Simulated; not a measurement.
# BeRu (P1) in the unnamed code: convergence with wavefunction cutoff

Aim: find how far wavefunction cutoff must go before the results for BeRu settle, at PBE. This setting moves, with any that are tied to it; all else stays.

Everything below comes from runs of the unnamed code. Logs are shortened: lines on timing, memory, paths and dates and some standing lists are left out, and cuts for length are marked.

## (1) The cell of the first run

The typed cell holds 2 atoms: a = 2.499 Å, b = 2.499 Å, c = 3.796 Å, α = 90.00°, β = 90.00°, γ = 120.00°.

The cell was built by a generator and needn't be a form met in nature.

The cell isn't the ideal one: atoms moved at random, drawn with an rms of 0.05 Å.

## (2) With wavefunction cutoff 400 eV

Contents of input.yaml:

```yaml
crystal:
  lattice:
    - [2.49937178, 0.0, 0.0]
    - [-1.24968589, 2.16451945, 0.0]
    - [0.0, 0.0, 3.7955181]
  atoms:
    - { symbol: Be, position: [-0.042953, 0.003867, 0.492647] }
    - { symbol: Ru, position: [0.666833, 0.32005, 0.002307] }
hamiltonian:
  xc: pbe
  pseudopotentials: { kind: paw, source: jth }
kpoints:
  mp_grid: { grid: [9, 9, 5] }
scf:
  occupations: { method: gaussian, width: 0.05 }
output:
  forces: true
  stress: true
  eigenvalues: true
basis:
  ecutwfc: "400 eV"
```

Potentials or basis: JTH PAW.

Run with:

```
$ dft run input.yaml --threads 2 --pin off --max-ram 5632MiB --backend cpu --events-out ev --progress --plain --runs-dir out
```

Log:

```text
Warning: basis.ecutwfc = 400 eV is below the records' recommended 1800 eV, and the density's cutoff is lower with it unless basis.ecutrho_ratio is high enough to keep the records' density cutoff: compare with a run at a higher cutoff
Warning: the checks of this Be dataset prove no rule for summing its radial tables, as where they were carried onto another mesh than they were made on, and Gregory's rule is taken, under which a leading mesh point left out moves its sums only by what lay on the interval it spanned. That does not make them correct, and they differ from Quantum ESPRESSO's on this file; a re-export a fraction of a mesh step off can move them. hamiltonian.pseudopotentials.radial_quadrature: simpson_from_first_knot sums it by `pw.x`'s rule; on a PAW file no value gives `pw.x`'s numbers. What more to know: hamiltonian.pseudopotentials.radial_quadrature, in the input reference
Warning: the checks of this Ru dataset prove no rule for summing its radial tables, as where they were carried onto another mesh than they were made on, and Gregory's rule is taken, under which a leading mesh point left out moves its sums only by what lay on the interval it spanned. That does not make them correct, and they differ from Quantum ESPRESSO's on this file; a re-export a fraction of a mesh step off can move them. hamiltonian.pseudopotentials.radial_quadrature: simpson_from_first_knot sums it by `pw.x`'s rule; on a PAW file no value gives `pw.x`'s numbers. What more to know: hamiltonian.pseudopotentials.radial_quadrature, in the input reference
Warning: RAYON_NUM_THREADS=2 ignored (pool sized by the plan → 2); use --threads N
Engine: dft, aarch64-unknown-linux-gnu
Pseudopotentials: kind: paw
Pseudopotential: Be, paw, valence charge 4, recommended cutoff 1080 eV (normal), Be.paw
Pseudopotential: Ru, paw, valence charge 16, recommended cutoff 1800 eV (normal), Ru.paw
Functional definition: PBE
  parameter kappa = 0.804
  parameter beta = 0.06672455060314922
  exchange = pbe_x(kappa = kappa, mu = beta*pi^2/3)
  correlation = pbe_c(beta = beta)
Crystal: 2 atoms, lattice volume = 20.534 Å³
Basis set: ecut = 400 eV, 379 PW (Γ), exchange–correlation on 40×40×64 points (8 copies of the dense FFT grid, shifted against one another)
Bands: 14, of which v1, the nominal top of the filled ones, is band 10 counted from 1 (9 counted from 0)
Symmetry: 1 space group operations
Space group: P1 (ITA 1), of the structure as read, at distance tolerance 2.7e-5 Å
k-points: 203 of 405 (time reversal used)
Non-local potential: Be, projectors of the file, l = 0: 2, l = 1: 2
Non-local potential: Ru, projectors of the file, l = 0: 2, l = 1: 2, l = 2: 2
PAW form: soft (Blöchl's): semilocal exchange-correlation on the pseudo side does not see the compensation charge
PAW one-centre angular grid: Be, 110 points (default); XC on 64 Gauss nodes
PAW one-centre angular grid: Ru, 590 points (default); XC on 64 Gauss nodes
Initial density: superposition of atomic densities (chi_scale 0.1, normalization cell, long waves kept (reshape's long-wave potential 0.00 eV rms))
Initial wavefunctions: pseudopotential atomic-orbital guess
Functional: x = pbe(κ = 0.804, μ = 0.2195149727645171), c = pbe(β = 0.06672455060314922)
SCF iter   1: F=—  HF=-6276.392384 eV  |F-HF|=—  |Δ(HF+E_count)|=         —  Δρ=1.66e-1  dr2=9.04e0  ethr=3.10e-3  ⟨swp⟩=7.4  Hψ=19464  notcnv=0
preconditioner: auto → none  [metal: Δε(μ)=0.017 eV  Ē_g=8.887 eV  σ=0.050 eV  W_gap=0.19  n_scr=2 (ndim 8)  ℏωp=25.9 eV  f_vac=0.000  D(μ)=1.82/eV (n_scr^D=22)  sad-step TF]
SCF iter   2: F=—  HF=-6275.406136 eV  |F-HF|=—  |Δ(HF+E_count)|=   9.86e-1  Δρ=1.13e-1  dr2=4.23e0  ethr=3.10e-3  ⟨swp⟩=2.0  Hψ=5249  notcnv=0  defer=7
SCF iter   3: F=—  HF=-6274.594952 eV  |F-HF|=—  |Δ(HF+E_count)|=   8.11e-1  Δρ=1.67e-2  dr2=4.08e-2  ethr=3.10e-3  ⟨swp⟩=3.7  Hψ=6547  notcnv=0  defer=7
SCF iter   4: F=—  HF=-6274.578395 eV  |F-HF|=—  |Δ(HF+E_count)|=   1.66e-2  Δρ=5.82e-3  dr2=2.55e-3  ethr=2.04e-4  ⟨swp⟩=2.8  Hψ=5877  notcnv=0
SCF iter   5: F=—  HF=-6274.578397 eV  |F-HF|=—  |Δ(HF+E_count)|=   2.03e-6  Δρ=1.04e-3  dr2=4.18e-4  ethr=1.28e-5  ⟨swp⟩=2.5  Hψ=4758  notcnv=0
SCF iter   6: F=—  HF=-6274.578335 eV  |F-HF|=—  |Δ(HF+E_count)|=   6.21e-5  Δρ=5.23e-4  dr2=1.24e-4  ethr=2.09e-6  ⟨swp⟩=2.2  Hψ=4040  notcnv=0
SCF iter   7: F=—  HF=-6274.578296 eV  |F-HF|=—  |Δ(HF+E_count)|=   3.83e-5  Δρ=2.14e-4  dr2=6.43e-6  ethr=6.19e-7  ⟨swp⟩=2.0  Hψ=3772  notcnv=0
SCF iter   8: F=—  HF=-6274.578312 eV  |F-HF|=—  |Δ(HF+E_count)|=   1.62e-5  Δρ=1.15e-5  dr2=1.29e-8  ethr=5.00e-10  ⟨swp⟩=5.2  Hψ=17653  notcnv=0
SCF iter   9: F=-6274.578312 eV  HF=-6274.578312 eV  |F-HF|=2.15e-10  |Δ(HF+E_count)|=  1.64e-11  Δρ=2.43e-6  dr2=6.32e-10  ethr=6.45e-11  ⟨swp⟩=2.0  Hψ=10239  notcnv=0
SCF 1 converged in 9 iterations: F = -6274.578312 eV  dr2 = 6.32e-10
SCF converged after 9 iterations
Free energy (F): -6274.578312 eV
Harris-Foulkes:  -6274.578312 eV  (|F-HF|=2.15e-10)
Internal energy: -6274.576754 eV  (E = F + TS)
E sigma→0 (E₀):  -6274.577533 eV
Entropy (-TS):   -0.001558 eV (-0.779 meV/atom)
Fermi energy:    19.335870 eV
--- Per-component energies (eV) ---
  E_band       = -250.498613
  E_kinetic    = 373.361296
  E_local      = -1597.047080  (includes V_loc(G=0)·N_el)
  E_nonlocal   = 232.178619
  E_hartree    = 562.929525
  E_xc         = -131.477331
  E_vxc        = -171.430869  (∫ρ·V_xc dr)
  E_paw        = -3505.435723  (= ΣΔE_a)
  E_vpaw       = -213.418458  (= ΣTr[D̂ρ^β])
  E_aug_tail   = -0.001734  (compensation charges beyond the density's cutoff)
  E_ewald      = -2209.084326
  E_smearing   = -0.001558  (= −TS)
  E_closure    = 0.000000  (closes the sum)
  Σ components = -6274.578312   (vs F -6274.578312, Δ=0.00e0)
--- Forces (eV/Å), atoms counted from 1 ---
  atom   1  Be     0.36764873    -0.13354991     0.37378638
  atom   2  Ru    -0.36765459     0.13355036    -0.37375312
  max |Σ_I F_I| component: 3.33e-5 eV/Å
--- Stress (GPa, compression-positive) ---
       51.768687      -3.551908       0.414731
       -3.551908      50.312889      -0.160528
        0.414731      -0.160527       8.244602
  P = ⅓ Tr σ = 36.7754 GPa (367.754 kbar)
--- Band table (eV; the first three rows and the last of 203) ---
  k-point 0: bands = ["-80.4566", "-53.5344", "-23.5007", "-22.7447", "-22.7299", "9.9952", "13.6395", "16.9120", "16.9441", "18.6821", "20.2301", "20.2854", "28.2767", "33.0464"]
  k-point 1: bands = ["-80.4442", "-53.5343", "-23.5058", "-22.7445", "-22.7297", "10.4675", "13.5577", "16.9298", "16.9532", "17.6740", "20.1444", "20.2312", "29.5234", "33.1594"]
  k-point 2: bands = ["-80.4377", "-53.5341", "-23.5139", "-22.7442", "-22.7294", "11.6985", "13.0832", "16.0922", "16.9636", "16.9909", "20.0238", "20.1464", "31.7299", "32.9210"]
  k-point 202: bands = ["-80.4517", "-53.2806", "-24.0938", "-23.2689", "-23.1682", "13.2752", "13.9430", "15.4195", "17.9883", "18.4629", "21.6849", "23.5102", "26.0427", "28.4277"]
```

It took 3.2 s on 2 threads of Arm Neoverse V2, shared host; peak memory 0.31 GiB.

Results:

```yaml
Free_energy: -6274.5783 eV
Pressure: 36.8 GPa
Largest_force: 0.541 eV/Å
Band_gap_on_the_k_mesh: none (metal or under the smearing width)
```

## (3) With wavefunction cutoff 500 eV

Changes to input.yaml since step 2:

```diff
@@ -20,2 +20,2 @@
 basis:
-  ecutwfc: "400 eV"
+  ecutwfc: "500 eV"
```

Potentials or basis: JTH PAW.

Run with:

```
$ dft run input.yaml --threads 2 --pin off --max-ram 5632MiB --backend cpu --events-out ev --progress --plain --runs-dir out
```

Wall time 4 s (2 threads of Arm Neoverse V2, shared host); peak memory 0.34 GiB.

What came out:

```
Free energy            : -6274.6583 eV
Pressure               : 36.8 GPa
Largest force          : 0.541 eV/Å
Band gap on the k mesh : none (metal or under the smearing width)
```

## (4) With wavefunction cutoff 600 eV

Changes to input.yaml since step 3:

```diff
@@ -20,2 +20,2 @@
 basis:
-  ecutwfc: "500 eV"
+  ecutwfc: "600 eV"
```

Run with:

```
$ dft run input.yaml --threads 2 --pin off --max-ram 5632MiB --backend cpu --events-out ev --progress --plain --runs-dir out
```

It took 5.2 s on 2 threads of Arm Neoverse V2, shared host; peak memory 0.37 GiB.

What came out:

- Free energy: -6274.6614 eV
- Pressure: 36.8 GPa
- Largest force: 0.541 eV/Å
- Band gap on the k mesh: none (metal or under the smearing width)

## (5) With wavefunction cutoff 700 eV

Changes to input.yaml since step 4:

```diff
@@ -20,2 +20,2 @@
 basis:
-  ecutwfc: "600 eV"
+  ecutwfc: "700 eV"
```

Run with:

```
$ dft run input.yaml --threads 2 --pin off --max-ram 5632MiB --backend cpu --events-out ev --progress --plain --runs-dir out
```

Run time: 6.2 s. Hardware: 2 threads of Arm Neoverse V2, shared host; peak memory 0.4 GiB.

Results:

```yaml
Free_energy: -6274.6696 eV
Pressure: 36.8 GPa
Largest_force: 0.541 eV/Å
Band_gap_on_the_k_mesh: none (metal or under the smearing width)
```

## (6) With wavefunction cutoff 850 eV

Changes to input.yaml since step 5:

```diff
@@ -20,2 +20,2 @@
 basis:
-  ecutwfc: "700 eV"
+  ecutwfc: "850 eV"
```

Potentials or basis: JTH PAW.

Run with:

```
$ dft run input.yaml --threads 2 --pin off --max-ram 5632MiB --backend cpu --events-out ev --progress --plain --runs-dir out
```

It took 8.5 s on 2 threads of Arm Neoverse V2, shared host; peak memory 0.45 GiB.

Results (log left out):

- Free energy: -6274.6812 eV
- Pressure: 36.8 GPa
- Largest force: 0.541 eV/Å
- Band gap on the k mesh: none (metal or under the smearing width)

## (7) With wavefunction cutoff 1000 eV

Changes to input.yaml since step 6:

```diff
@@ -20,2 +20,2 @@
 basis:
-  ecutwfc: "850 eV"
+  ecutwfc: "1000 eV"
```

Run with:

```
$ dft run input.yaml --threads 2 --pin off --max-ram 5632MiB --backend cpu --events-out ev --progress --plain --runs-dir out
```

Wall time 10 s (2 threads of Arm Neoverse V2, shared host); peak memory 0.49 GiB.

Results (log left out):

```
Free energy            : -6274.6875 eV
Pressure               : 36.8 GPa
Largest force          : 0.541 eV/Å
Band gap on the k mesh : none (metal or under the smearing width)
```

## (8) With wavefunction cutoff 1200 eV

Changes to input.yaml since step 7:

```diff
@@ -20,2 +20,2 @@
 basis:
-  ecutwfc: "1000 eV"
+  ecutwfc: "1200 eV"
```

Run with:

```
$ dft run input.yaml --threads 2 --pin off --max-ram 5632MiB --backend cpu --events-out ev --progress --plain --runs-dir out
```

It took 15 s on 2 threads of Arm Neoverse V2, shared host; peak memory 0.57 GiB.

The run converged. Its results:

```
Free energy            : -6274.6890 eV
Pressure               : 36.8 GPa
Largest force          : 0.541 eV/Å
Band gap on the k mesh : none (metal or under the smearing width)
```

## (9) With wavefunction cutoff 1400 eV

Changes to input.yaml since step 8:

```diff
@@ -20,2 +20,2 @@
 basis:
-  ecutwfc: "1200 eV"
+  ecutwfc: "1400 eV"
```

Potentials or basis: JTH PAW.

Run with:

```
$ dft run input.yaml --threads 2 --pin off --max-ram 5632MiB --backend cpu --events-out ev --progress --plain --runs-dir out
```

Wall time 19 s (2 threads of Arm Neoverse V2, shared host); peak memory 0.66 GiB.

It converged, with:

- Free energy: -6274.6910 eV
- Pressure: 36.8 GPa
- Largest force: 0.541 eV/Å
- Band gap on the k mesh: none (metal or under the smearing width)

## (10) With wavefunction cutoff 1700 eV

Changes to input.yaml since step 9:

```diff
@@ -20,2 +20,2 @@
 basis:
-  ecutwfc: "1400 eV"
+  ecutwfc: "1700 eV"
```

Run with:

```
$ dft run input.yaml --threads 2 --pin off --max-ram 5632MiB --backend cpu --events-out ev --progress --plain --runs-dir out
```

It took 19 s on 2 threads of Arm Neoverse V2, shared host; peak memory 0.81 GiB.

The run converged. Its results:

```
Free energy            : -6274.6920 eV
Pressure               : 36.8 GPa
Largest force          : 0.541 eV/Å
Band gap on the k mesh : none (metal or under the smearing width)
```

## (11) Summary

| wavefunction cutoff | energy less the tightest run, at zero smearing (meV/atom) | SCF cycles | CPU time (s) | peak memory (GiB) |
| --- | --- | --- | --- | --- |
| 400 eV | 56.84 | 9 | 6.2 | 0.31 |
| 500 eV | 16.87 | 9 | 7.8 | 0.34 |
| 600 eV | 15.31 | 9 | 10 | 0.37 |
| 700 eV | 11.21 | 9 | 12 | 0.4 |
| 850 eV | 5.42 | 9 | 17 | 0.45 |
| 1000 eV | 2.24 | 9 | 20 | 0.49 |
| 1200 eV | 1.52 | 9 | 29 | 0.57 |
| 1400 eV | 0.50 | 9 | 37 | 0.66 |
| 1700 eV | 0.00 | 9 | 39 | 0.81 |

Against the tightest run, the energy stays within 1 meV/atom from 1400 eV on. The tightest run that finished is the yardstick and may itself not be fully converged.

Caveats: the cutoff lies under the one recommended for these potentials.
